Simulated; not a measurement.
All numbers below come from DFT PBE, scalar-relativistic, plane waves, PAW. All cells share a 420 eV cutoff and Γ-centred k meshes spaced about 0.3 Å⁻¹ or finer (0.25 for metals, 2π included). No spin polarisation.

Relaxed structures of SiW7, with energies over the first row. Coordination counts W atoms around Si (those within 1.25 times the shortest such distance or 1.15 times the sum of covalent radii; a plus sign parts nearer from farther groups).

| # | form | sites | V (Å³/atom) | coordination | ΔE (meV/atom) |
| --- | --- | --- | --- | --- | --- |
| 1 | P4/mmm | Si 1a; W 2g, 2h, 2h, 1b | 15.7 | Si 8+2 | 0 |
| 2 | Im-3m | Si 2a; W 6b, 8c | 15.7 | Si 8+6 | 74 |

A further structure, relaxed alike:

```cif
data_structure
_symmetry_space_group_name_H-M 'Pm-3'
_symmetry_Int_Tables_number 200
_cell_length_a 5.0257
_cell_length_b 5.0257
_cell_length_c 5.0257
_cell_angle_alpha 90.000
_cell_angle_beta 90.000
_cell_angle_gamma 90.000
_cell_volume 126.94
loop_
_atom_site_label
_atom_site_type_symbol
_atom_site_symmetry_multiplicity
_atom_site_Wyckoff_symbol
_atom_site_fract_x
_atom_site_fract_y
_atom_site_fract_z
_atom_site_occupancy
Si1 Si 1 a 0.00000 0.00000 0.00000 1
W1 W 6 f 0.50000 0.24852 0.00000 1
W2 W 1 b 0.50000 0.50000 0.50000 1
```

Problem. Where does it fall in the ranking, and at what energy?

Solution. It falls between rows 1 and 2, 13 meV/atom above row 1, with space group Pm-3 (No. 200) and 15.9 Å³/atom. Counting W atoms around Si, this cell has Si 12 and row 1 has Si 8+2. Si has 12 W at 2.81 Å; W on a site of symmetry mm2 is surrounded by 2 W at 2.50–2.53 Å, 2 Si at 2.81 Å, 2 W at 2.81 Å and 8 W at 3.08 Å; W on a site of symmetry m-3 is surrounded by 12 W at 2.81 Å.

Even the lowest cell shown lies +0.05 eV/atom against the elements' standard structures at this level. The k mesh leaves some 4 meV/atom of noise in the energy of each metallic cell. Spin–orbit coupling, which can matter for W, is left out. With atoms moved at random, row 1, row 2 and the further cell came back. Some structure types and database cells were kept out of the candidates from the start, so a known form may be missing.

Wall time of the runs, where recorded: PBE cell relaxation (3 runs, 8 atoms), 25 s to 1.9 min each on one thread; PBE phonon run, 9.2 min on 3 threads. They ran on Intel Xeon 6975P-C (Granite Rapids). Launch command of the longest: `dft run input.yaml --threads 3 --pin off --max-ram 7680MiB --backend cpu --events-out ev --progress --plain --runs-dir out`. The times give a sense of scale, and aren't a controlled comparison. The hosts were shared with other jobs. The program was a development build.
